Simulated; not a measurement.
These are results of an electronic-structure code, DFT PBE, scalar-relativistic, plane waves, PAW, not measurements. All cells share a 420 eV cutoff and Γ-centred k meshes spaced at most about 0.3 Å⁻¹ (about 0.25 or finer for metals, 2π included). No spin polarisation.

Temperature and zero-point effects are left out.

Two forms of Mo₂Se₂S were relaxed alike.

A.

```yaml
crystal:
  lattice:
    - [6.46550, 0.00000, 0.00000]
    - [-0.03353, 6.61938, 0.00000]
    - [-2.36163, -0.03180, 8.67512]
  atoms:
    - { symbol: Mo, position: [0.89057, 0.35481, 0.37453] }
    - { symbol: Mo, position: [0.87891, 0.89633, 0.36581] }
    - { symbol: Mo, position: [0.11584, 0.10052, 0.63091] }
    - { symbol: Mo, position: [0.10984, 0.64725, 0.62751] }
    - { symbol: Mo, position: [0.68032, 0.35289, 0.98872] }
    - { symbol: Mo, position: [0.67692, 0.89519, 0.99476] }
    - { symbol: Mo, position: [0.31905, 0.14839, 0.00679] }
    - { symbol: Mo, position: [0.32825, 0.60367, 0.01027] }
    - { symbol: Se, position: [0.72297, 0.12221, 0.52781] }
    - { symbol: Se, position: [0.72390, 0.62743, 0.50417] }
    - { symbol: Se, position: [0.27708, 0.37515, 0.49872] }
    - { symbol: Se, position: [0.27159, 0.87437, 0.46940] }
    - { symbol: Se, position: [0.98310, 0.13227, 0.15768] }
    - { symbol: Se, position: [0.96374, 0.62310, 0.15536] }
    - { symbol: Se, position: [0.02320, 0.37759, 0.83899] }
    - { symbol: Se, position: [0.03185, 0.87176, 0.84789] }
    - { symbol: S, position: [0.51648, 0.37029, 0.19551] }
    - { symbol: S, position: [0.48866, 0.88093, 0.18283] }
    - { symbol: S, position: [0.48701, 0.11885, 0.80433] }
    - { symbol: S, position: [0.51073, 0.62700, 0.81799] }
```

B.

```yaml
crystal:
  lattice:
    - [3.33638, 0.00000, 0.00000]
    - [-1.66819, 2.88939, 0.00000]
    - [0.00000, 0.00000, 10.53839]
  atoms:
    - { symbol: Mo, position: [0.33333, 0.66667, 0.85760] }
    - { symbol: Mo, position: [0.33333, 0.66667, 0.14240] }
    - { symbol: Se, position: [0.00000, 0.00000, 0.69709] }
    - { symbol: Se, position: [0.00000, 0.00000, 0.30291] }
    - { symbol: S, position: [0.00000, 0.00000, 0.00000] }
```

Problem. Which would you expect to be lower, and how large is the difference?

Solution. A is lower, by 105 meV/atom. A has space group P1 (No. 1), 18.6 Å³/atom and no gap on its mesh; B has space group P-6m2 (No. 187), 20.3 Å³/atom and no gap. Counting S or Se atoms around Mo (for each partner element, those within 1.25 times its shortest distance or 1.15 times the sum of covalent radii, where it is the nearest in units of that sum or under 1.3), A and B both have Mo 6. Origin: A, invented, then shaken at random and relaxed again; B, invented.

Weakly bound directions are ill-defined at this level, which has no dispersion term (P-6m2), and this can change margins and order among such cells. Cells relaxed within their symmetry can be saddle points.
